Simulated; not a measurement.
Relaxing caesium (diamond)

The calculation used DFT, PBEsol, plane waves (420 eV) with PAW, scalar-relativistic. The PAW files were generated under PBE, with cores re-solved for the functional.

k-point mesh 5×5×5, Fermi-Dirac smearing 0.1 eV, no spin polarisation. Cell and atoms relax.

Starting structure:

```
CELL_PARAMETERS angstrom
0.00000 5.30271 5.30271
5.30271 0.00000 5.30271
5.30271 5.30271 0.00000
ATOMIC_POSITIONS crystal
Cs 0.12500 0.12500 0.12500
Cs 0.87500 0.87500 0.87500
```

The pressure at the start is 0.1 GPa. By how much does the volume change?

From 149.11 to 169.18 Å³ per atom, 13.5 %. The final cell has a = 11.062 Å.

How much energy does the relaxation gain?

7.3 meV per atom.

Path of the relaxation (the plane waves are chosen anew near the end, which can shift the energy a little):

```
step  E − E(final) (meV/atom)  V (Å³/atom)  P (GPa)  max force (eV/Å)
   0                     7.26      149.105     0.12             0.000
   1                     6.56      150.113     0.11             0.000
   2                     0.08      169.183     0.01             0.000
   3                     0.00      169.183     0.01             0.000
```

The PBEsol relaxation behind this (2 atoms in its input) took 6.2 s (wall time) on 2 threads (processor not recorded). The program was a development build.
